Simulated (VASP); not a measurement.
Set up this calculation in VASP 6.6.1, as the native input.

```
Task                   : single point
Functional             : PBE
Potentials or basis    : VASP PAW PBE potentials, release 64 (Sn_d, S)
Cutoff                 : 520 eV
k mesh                 : 6 × 6 × 6
Occupations            : gaussian, width 0.01 eV
Spin                   : no spin polarisation
Dipole correction      : no
Further INCAR settings : ALGO = Normal; EDIFF = 1e-06; NBANDS = 20
```

The structure of SnS2 lies in POSCAR:

```
SnS2
1.0
    1.7895413988      1.0331922083      6.0811431723
   -1.7895413988      1.0331922083      6.0811431723
    0.0000000000     -2.0663844167      6.0811431723
Sn S
1 2
Direct
    0.0000016245      0.0000016245      0.0000016245
    0.4211326501      0.4211326501      0.4211326501
    0.2455323921      0.2455323921      0.2455323921
```

The cell was built by a generator and needn't be a form met in nature.

The input as run:

INCAR

```
SYSTEM = SnS2
PREC     = Accurate       ! precision mode
ENCUT    = 520            ! plane-wave cutoff, eV
EDIFF    = 1E-6           ! SCF threshold, eV
ISMEAR   = 0              ! smearing method
SIGMA    = 0.01           ! smearing width, eV
LREAL    = .False.        ! projectors in reciprocal space
LASPH    = .True.         ! aspherical terms in the spheres
NELM     = 100            ! most SCF steps
ALGO     = Normal         ! electronic algorithm
ISIF     = 2              ! what is computed and relaxed
LWAVE    = .False.        ! write WAVECAR
LCHARG   = .True.         ! write CHGCAR
GGA      = PE             ! functional
LELF     = .True.         ! ELF
LVHAR    = .True.       
NBANDS   = 20             ! bands
```

KPOINTS

```
regular mesh
0
Gamma
  6 6 6
  0 0 0
```

Potentials or basis: VASP PAW PBE potentials, release 64 (Sn_d, S).

Command:

```sh
$ cat potpaw_PBE.64/Sn_d/POTCAR potpaw_PBE.64/S/POTCAR > POTCAR
$ mpirun -np 1 vasp_std > vasp.out
```

It gave:

| Item | Value |
| --- | --- |
| Pressure | 2.9 GPa |
| Largest force | 0.208 eV/Å |
| Band gap on the k mesh | 0.57 eV, indirect (least direct gap 0.89 eV) |

Caveat: spin-orbit coupling is left out, which moves the levels of the heavy elements.

Wall time 91 s on 1 thread of Intel(R) Xeon(R) 6975P-C (Granite Rapids) (shared host), peak memory 0.31 GiB.
